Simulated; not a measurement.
Method: DFT PBE, scalar-relativistic, plane waves, PAW. Several structures of Ge₂Bi₂S were relaxed, and the powder pattern of one of them was computed from 10° to 70° in 2θ (λ = 1.5406 Å; lines under 1 % are left out).

Cu Kα1 powder pattern (kinematic, no thermal factors).
2θ (°) (relative intensity): 11.81 (1), 22.49 (45), 23.74 (47), 28.16 (16), 30.85 (100), 35.94 (1), 37.15 (75), 39.30 (53), 44.20 (38), 47.93 (6), 48.08 (2), 48.59 (4), 50.14 (12), 50.78 (26), 53.23 (6), 58.23 (1), 58.67 (9), 59.07 (40), 59.94 (18), 64.28 (13), 67.23 (4), 67.76 (6), 69.03 (3), 69.56 (10)

Task: Which structure gives it?
A.

```
Ge Bi S
1.0
    -2.17289    6.03574    3.09910
     2.17289   -6.03574    3.09910
     2.17289    6.03574   -3.09910
Ge Bi S
2 2 1
Direct
  0.67542 0.02138 0.65404
  0.36733 0.02138 0.34596
  0.09645 0.23478 0.86167
  0.37311 0.23478 0.13833
  0.73769 0.23769 0.50000
```

B.

```
Ge Bi S
1.0
    -2.04764    2.04764    7.48966
     2.04764   -2.04764    7.48966
     2.04764    2.04764   -7.48966
Ge Bi S
2 2 1
Direct
  0.82470 0.82470 0.00000
  0.17530 0.17530 0.00000
  0.62087 0.62087 0.00000
  0.37913 0.37913 0.00000
  0.00000 0.00000 0.00000
```

C.

```
Ge Bi S
1.0
     5.55232    0.00000    0.00000
     0.00000    5.55232    0.00000
     0.00000    0.00000    5.15134
Ge Bi S
2 2 1
Direct
  0.50000 0.00000 0.50000
  0.00000 0.50000 0.50000
  0.50000 0.50000 0.00000
  0.00000 0.00000 0.50000
  0.00000 0.00000 0.00000
```

Result: B. Its strongest line, at 2θ = 30.85°, has d = λ/(2 sin θ) = 2.896 Å and is the (1 1 0) reflection of the conventional I4/mmm cell with a = 4.095 Å, c = 14.979 Å. The others have their strongest lines at 25.0° (A); 23.5° (C).

The cells needn't be stable.
